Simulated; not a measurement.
Input

```yaml
crystal:
  lattice:
    - [0.0, 1.7571982526, 1.7571982526]
    - [1.7571982526, 0.0, 1.7571982526]
    - [1.7571982526, 1.7571982526, 0.0]
  atoms:
    - { symbol: Fe, position: [0.0, 0.0, 0.0] }
hamiltonian:
  xc: revpbe
  pseudopotentials:
    kind: paw
    paw:
      Fe: "pseudopotentials/Fe.paw"
basis:
  ecutwfc: 420
  fft_grid_basis: typed
kpoints:
  mp_grid: { grid: [17, 17, 17], shift: [0, 0, 0] }
magnetization:
  spin_polarized: false
scf:
  occupations: { method: fermi_dirac, width: 0.1 }
  lower_state_search: "off"
output:
  stress: true
```

Output

```
Engine: dft, x86_64-unknown-linux-gnu
Pseudopotentials: kind: paw
Pseudopotential: Fe, paw, valence charge 16, recommended cutoff 420 eV (normal) 
Functional definition: revPBE
  parameter kappa = 1.245
  parameter beta = 0.06672455060314922
  exchange = pbe_x(kappa = kappa, mu = beta*pi^2/3)
  correlation = pbe_c(beta = beta)
Crystal: 1 atoms, lattice volume = 10.852 Å³
Basis set: ecut = 420 eV, 181 PW (Γ)
Bands: 12, of which v1, the nominal top of the filled ones, is band 8 counted from 1 (7 counted from 0)
Symmetry: 48 space group operations
Space group: Fm-3m (ITA 225), of the structure as read, at distance tolerance 2.2e-5 Å
k-points: 165 of 4913
Non-local potential: Fe, projectors of the file, l = 0: 3, l = 1: 2, l = 2: 3, l = 3: 1
PAW form: soft (Blöchl's): semilocal exchange-correlation on the pseudo side does not see the compensation charge
PAW frozen core: Fe, regenerated for the run's functional, and the local potential with it (the file was generated under x = pbe(κ = 0.804, μ = 0.2195149727645171), c = pbe(β = 0.06672455060314922))
PAW one-centre angular grid: Fe, 590 points (default); XC on 64 Gauss nodes
Initial density: superposition of atomic densities (neutral atoms: chi_scale 0, normalization atom), corrected by the library's trained network
Initial wavefunctions: pseudopotential atomic-orbital guess
Functional: x = revpbe(κ = 1.245, μ = 0.2195149727645171), c = pbe(β = 0.06672455060314922)
SCF iter   1: F=—  HF=-4483.697692 eV  |F-HF|=—  |Δ(HF+E_count)|=         —  Δρ=4.01e-3  dr2=5.31e-4  ethr=1.77e-3  ⟨swp⟩=4.7  Hψ=10104  notcnv=0
SCF iter   2: F=—  HF=-4483.697625 eV  |F-HF|=—  |Δ(HF+E_count)|=   6.73e-5  Δρ=1.54e-3  dr2=4.40e-5  ethr=3.32e-6  ⟨swp⟩=2.1  Hψ=4102  notcnv=0
SCF iter   3: F=—  HF=-4483.697619 eV  |F-HF|=—  |Δ(HF+E_count)|=   6.42e-6  Δρ=3.97e-4  dr2=3.27e-6  ethr=2.75e-7  ⟨swp⟩=2.0  Hψ=2792  notcnv=0
iter 4 did not close the SCF: its close was put off for the readings that it lacked (scf_convergence_deferred on its scf_iter line)
SCF iter   4: F=-4483.697619 eV  HF=-4483.697619 eV  |F-HF|=5.31e-9  |Δ(HF+E_count)|=   8.47e-7  Δρ=2.23e-5  dr2=2.11e-8  ethr=2.04e-8  ⟨swp⟩=2.8  Hψ=3380  notcnv=0
iter 5 did not close the SCF: its close was put off for the readings that it lacked (scf_convergence_deferred on its scf_iter line)
SCF iter   5: F=-4483.697619 eV  HF=-4483.697619 eV  |F-HF|=1.64e-11  |Δ(HF+E_count)|=   1.07e-8  Δρ=1.12e-6  dr2=2.44e-11  ethr=1.32e-10  ⟨swp⟩=2.4  Hψ=2833  notcnv=0
SCF iter   6: F=-4483.697619 eV  HF=-4483.697619 eV  |F-HF|=9.09e-13  |Δ(HF+E_count)|=  3.46e-11  Δρ=7.75e-8  dr2=3.31e-13  ethr=1.00e-12  ⟨swp⟩=1.1  Hψ=5002  notcnv=0
SCF 1 converged in 6 iterations: F = -4483.697619 eV  dr2 = 3.31e-13
SCF converged after 6 iterations
Free energy (F): -4483.697619 eV
Harris-Foulkes:  -4483.697619 eV  (|F-HF|=9.09e-13)
Internal energy: -4483.633930 eV  (E = F + TS)
E sigma→0 (E₀):  -4483.665775 eV
Entropy (-TS):   -0.063689 eV (-63.689 meV/atom)
Fermi energy:    19.596696 eV
--- Per-component energies (eV) ---
  E_band       = -197.802822
  E_kinetic    = 352.742275
  E_local      = -2002.597695  (includes V_loc(G=0)·N_el)
  E_nonlocal   = 213.615020
  E_hartree    = 843.122958
  E_xc         = -118.777533
  E_vxc        = -152.883228  (∫ρ·V_xc dr)
  E_paw        = -1367.136321  (= ΣΔE_a)
  E_vpaw       = -294.926002  (= ΣTr[D̂ρ^β])
  E_aug_tail   = 0.000917  (compensation charges beyond the density's cutoff)
  E_ewald      = -2404.569236
  E_core_change = -0.034316  (= ΣΔE_core)
  E_smearing   = -0.063689  (= −TS)
  E_closure    = 0.000000  (closes the sum)
  Σ components = -4483.697619   (vs F -4483.697619, Δ=0.00e0)
--- Stress (GPa, compression-positive) ---
       -9.539019       0.000000      -0.000000
       -0.000000      -9.539019       0.000000
        0.000000       0.000000      -9.539019
  P = ⅓ Tr σ = -9.5390 GPa (-95.390 kbar)
```

Time and hardware: the revPBE equation of state behind this took 0.97 s (wall time) on 2 threads (processor not recorded). The program was a development build.
